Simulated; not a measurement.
The calculation used an electronic-structure code, DFT PBE, scalar-relativistic, plane waves, PAW. Settings: cutoff 420 eV, Γ-centred meshes spaced at most about 0.3 Å⁻¹, and about 0.25 Å⁻¹ or finer for metals (2π included), Gaussian smearing. No spin polarisation.

All energies are static (0 K, no zero-point motion).

Question: Order these relaxed structures of NbSnS4 by energy, lowest first, with the energy over the lowest of them.
A.

Space group P4/mmm (No. 123). a = 6.424 Å, b = 6.424 Å, c = 3.807 Å, α = 90.00°, β = 90.00°, γ = 90.00°
```tsv
atom	site	symmetry	x	y	z
Nb	1b	4/mmm	0.0000	0.0000	0.5000
Sn	1c	4/mmm	0.5000	0.5000	0.0000
S	4k	m.2m	0.7413	0.7413	0.5000
```

B.

Space group P4/mmm (No. 123). a = 4.340 Å, b = 4.340 Å, c = 6.481 Å, α = 90.00°, β = 90.00°, γ = 90.00°
```json
{"atom": "Nb", "site": "1d", "symmetry": "4/mmm", "x": "0.5000", "y": "0.5000", "z": "0.5000"}
{"atom": "Sn", "site": "1a", "symmetry": "4/mmm", "x": "0.0000", "y": "0.0000", "z": "0.0000"}
{"atom": "S", "site": "4i", "symmetry": "2mm.", "x": "0.5000", "y": "0.0000", "z": "0.7253"}
```

C.

Space group R-3m:H (No. 166). a = 4.456 Å, b = 4.456 Å, c = 22.529 Å, α = 90.00°, β = 90.00°, γ = 120.00°
```
atom  site  symmetry       x       y       z
  Nb    3b       -3m  0.3333  0.6667  0.1667
  Sn    3a       -3m  0.0000  0.0000  0.0000
   S    6c        3m  0.3333  0.6667  0.0576
   S    6c        3m  0.6667  0.3333  0.1809
```

D.

Space group P-6m2 (No. 187). a = 5.313 Å, b = 5.313 Å, c = 4.516 Å, α = 90.00°, β = 90.00°, γ = 120.00°
```json
{"atom": "Nb", "site": "1a", "symmetry": "-6m2", "x": "0.0000", "y": "0.0000", "z": "0.0000"}
{"atom": "Sn", "site": "1e", "symmetry": "-6m2", "x": "0.6667", "y": "0.3333", "z": "0.0000"}
{"atom": "S", "site": "1c", "symmetry": "-6m2", "x": "0.3333", "y": "0.6667", "z": "0.0000"}
{"atom": "S", "site": "3k", "symmetry": "mm2", "x": "0.6840", "y": "0.8420", "z": "0.5000"}
```

Answer: C (0 meV/atom), B (124 meV/atom), A (467 meV/atom), D (792 meV/atom). Counting S atoms around Nb and Sn (those within 1.25 times the shortest such distance or 1.15 times the sum of covalent radii, 1.27 where that leaves under three; a plus sign parts nearer from farther groups; the shortest distance is added where it exceeds 1.18 times the sum of covalent radii): C has Nb 8, Sn 6+2 from 2.9 Å; B has Nb 8, Sn 8; A has Nb 4, Sn 8 from 2.9 Å; D has Nb 6+3, Sn 3+12 from 3.1 Å. All come from invented guesses.

In R-3m, P4/mmm at 20.3 Å³/atom, P4/mmm at 26.2 Å³/atom, P-6m2 an odd number of electrons in the primitive cell allows no gap without spin; a larger cell or a magnetic state could open one. A magnetic state wasn't ruled out in cells without spin, among them R-3m, P4/mmm at 20.3 Å³/atom, P4/mmm at 26.2 Å³/atom, P-6m2. Cells relaxed within their symmetry can be saddle points. Some types were kept out of the candidates beforehand, so the set may lack a known form.
